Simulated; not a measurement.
Trial structures of TaF4: starts and ends

Computed with an electronic-structure code, DFT PBE, scalar-relativistic, plane waves, PAW. All cells share a 420 eV cutoff and Γ-centred k meshes spaced about 0.3 Å⁻¹ or finer (0.25 for metals, 2π included). No spin polarisation in the final relaxations.

Each guess was relaxed in cell and atoms at zero pressure, within the symmetry of its start. Temperature and zero-point effects are left out. Coordination counts F atoms around Ta (those within 1.25 times the shortest such distance or 1.15 times the sum of covalent radii; a plus sign parts nearer from farther groups).

| guess | made from | start group | V start (Å³/atom) | end group | V end (Å³/atom) | coordination at the end | gap on mesh (eV) | E over the lowest end (meV/atom) |
| --- | --- | --- | --- | --- | --- | --- | --- | --- |
| 1 | NbTe4 type | P4cc | 12.0 | P4/mcc | 19.1 | Ta 8 | 0 | 61 |
| 2 | SnF4 type | I4/mmm | 11.0 | ? | ? | ? | ? | ? |
| 3 | random cell | Immm | 13.2 | Im-3m | 11.3 | Ta 8 | 0 | 145 |
| 4 | VF4 type | Pbam | 13.2 | Pbam | 17.3 | Ta 2+4 | 0 | 0 |

Guess 2 as it starts:

```cif
data_structure
_symmetry_space_group_name_H-M 'P 1'
_symmetry_Int_Tables_number 1
_cell_length_a 4.5793
_cell_length_b 4.5793
_cell_length_c 4.5793
_cell_angle_alpha 130.144
_cell_angle_beta 130.144
_cell_angle_gamma 73.177
_cell_volume 54.79
loop_
_atom_site_label
_atom_site_type_symbol
_atom_site_fract_x
_atom_site_fract_y
_atom_site_fract_z
_atom_site_occupancy
Ta1 Ta 0.00000 0.00000 0.00000 1
F1 F 0.75561 0.75561 0.00000 1
F2 F 0.50000 0.00000 0.50000 1
F3 F 0.00000 0.50000 0.50000 1
F4 F 0.24439 0.24439 0.00000 1
```

Question: Predict the end of this guess and its energy over the lowest end.

Answer: It ends in space group I4/mmm (No. 139), with a = 4.120 Å, c = 9.070 Å, 15.4 Å³/atom and no gap; its coordination is Ta 2+4. It lies 8 meV/atom over the lowest end, within the noise of guess 4 and below guess 1. Counting F atoms around Ta, this end and the lowest (guess 4) both have Ta 2+4.

Space group I4/mmm (No. 139). a = 4.120 Å, b = 4.120 Å, c = 9.070 Å, α = 90.00°, β = 90.00°, γ = 90.00°
| atom | site | symmetry | x | y | z |
| --- | --- | --- | --- | --- | --- |
| Ta | 2a | 4/mmm | 0.0000 | 0.0000 | 0.0000 |
| F | 4e | 4mm | 0.5000 | 0.5000 | 0.2921 |
| F | 4c | mmm. | 0.0000 | 0.5000 | 0.0000 |

Energies over the elements count from the elements' standard structures at the same level (F₂ as a molecule), with no fitted energy shifts.

Question: Is the lowest end bound against the elements?

Answer: Yes: its formation energy is −2.91 eV/atom. A negative formation energy is needed for stability but isn't enough: competing phases decide.

For metals, differences of a few meV/atom aren't resolved. No dispersion correction is applied, so the spacing and binding between layers, chains or molecules are poorly described (Pbam, I4/mmm, P4/mcc), and this can change margins and order among such cells. These runs have no spin–orbit coupling, which can matter for Ta. In I4/mmm, Im-3m an odd number of electrons in the primitive cell allows no gap without spin; a larger cell or a magnetic state could open one. A magnetic state wasn't ruled out in cells without spin, among them I4/mmm, P4/mcc. With atoms moved at random, Pbam came back. Without a clear test, and held by symmetry: I4/mmm, P4/mcc and Im-3m. A lower structure may well exist outside this small set. Some types were kept out of the candidates beforehand, so the set may lack a known form.

Time and hardware: 8 of the runs behind this (PBE cell relaxation; inputs of 5 to 10 atoms) needed 6.3 to 92 s of wall time each (median 36 s), on one thread of Arm Neoverse V2. Launch command: `dft run input.yaml --threads 1 --pin off --max-ram 2560MiB --backend cpu --events-out ev --progress --plain --runs-dir out`. The hosts were shared, and the program was a development build.
